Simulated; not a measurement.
This is a field-response calculation (clamped ions) with the program on SrZrO3 in the cubic perovskite structure; the level of theory is r2SCAN. The cell was relaxed with r2SCAN and then strained (uniaxial +1.0 % along z, other directions held), with the atoms relaxed again with r2SCAN; k points keep the names of the unstrained zone.

```yaml
crystal:
  lattice:
    - [4.1476675949, 0.0, 0.0]
    - [0.0, 4.1476675949, 0.0]
    - [0.0, 0.0, 4.1891442708]
  atoms:
    - { symbol: Sr, position: [0.0, 0.0, 0.0] }
    - { symbol: Zr, position: [0.5, 0.5, 0.5] }
    - { symbol: O, position: [0.5, 0.5, 0.0] }
    - { symbol: O, position: [0.5, 0.0, 0.5] }
    - { symbol: O, position: [0.0, 0.5, 0.5] }
kpoints:
  mp_grid: { grid: [6, 6, 6] }
hamiltonian:
  xc: r2scan
scf:
  occupations: { method: fixed }
dielectric: {}
```

The output follows, shortened, with numbered blanks.
```
Functional definition: r2SCAN
Crystal: 5 atoms, lattice volume = 72.066 Å³
Basis set: ecut = 500 eV, 1847 PW (Γ)
Bands: 25, of which v1, the nominal top of the filled ones, is band 20 counted from 1 (19 counted from 0)
Symmetry: 16 space group operations
k-points: 80 of 216 (irreducible under 2 space group operations, time reversal used)
Free energy (F): -9465.805162 eV
Fermi energy:    8.599695 eV
--- Per-component energies (eV) ---
  E_band       = -209.342416
  E_kinetic    = 1110.701655
  E_local      = -2306.443461
  E_nonlocal   = 417.286576
  E_hartree    = 734.437411
  E_xc         = -543.616784
  E_vxc        = -711.880355
  E_paw        = -6164.699427
  E_vpaw       = -230.681079
  E_vtau       = 42.796575
  E_ewald      = -2713.067451
  E_core_change = -0.406601
--- Dielectric response (ions clamped): 3 representative field directions + reference, inside a basis on a mesh of 216 k-points ---
  ε∞ (high-frequency dielectric tensor):
[1]
  Born effective charges Z* (e; rows j = field, columns β = displacement):
    site 0:
         2.53267    0.00000    0.00000
         0.00000    2.53267    0.00000
         0.00000    0.00000    2.53260
    site 1:
         5.94610    0.00000    0.00000
         0.00000    5.94610    0.00000
         0.00000    0.00000    5.82630
    site 2:
        -1.85206    0.00000    0.00000
         0.00000   -1.85206    0.00000
         0.00000    0.00000   -4.68373
    site 3:
        -1.82774    0.00000    0.00000
         0.00000   -4.79897    0.00000
         0.00000    0.00000   -1.83758
    site 4:
        -4.79897    0.00000    0.00000
         0.00000   -1.82774    0.00000
         0.00000    0.00000   -1.83758
  ε∞ is read to err by 1.4e-2, Z* by 3.2e-2 e
```

Task: What stood in the gaps? They hold ε∞ (with the ionic part, where printed).

Result:
```
[1]
        4.209760     0.000000     0.000000
        0.000000     4.209760     0.000000
        0.000000     0.000000     4.195774
```

The clamped-ion dielectric constant comes out as 4.21 along x and y, 4.20 along z. Born charges, averaged over directions: Sr +2.53, Zr +5.91, O -2.82 to -2.80 e. The program notes that the ground state's band table doesn't vouch for all the bands that the response reads.

Wall time 29 s on 1 × NVIDIA H100 80GB HBM3 with 2 threads of AMD EPYC 7R13 Processor (Zen 3), with other jobs on the host, load about 1.9 per core; peak host memory 2.2 GiB.

Calculated for a static, non-magnetic cell.

Spin-orbit coupling is left out.
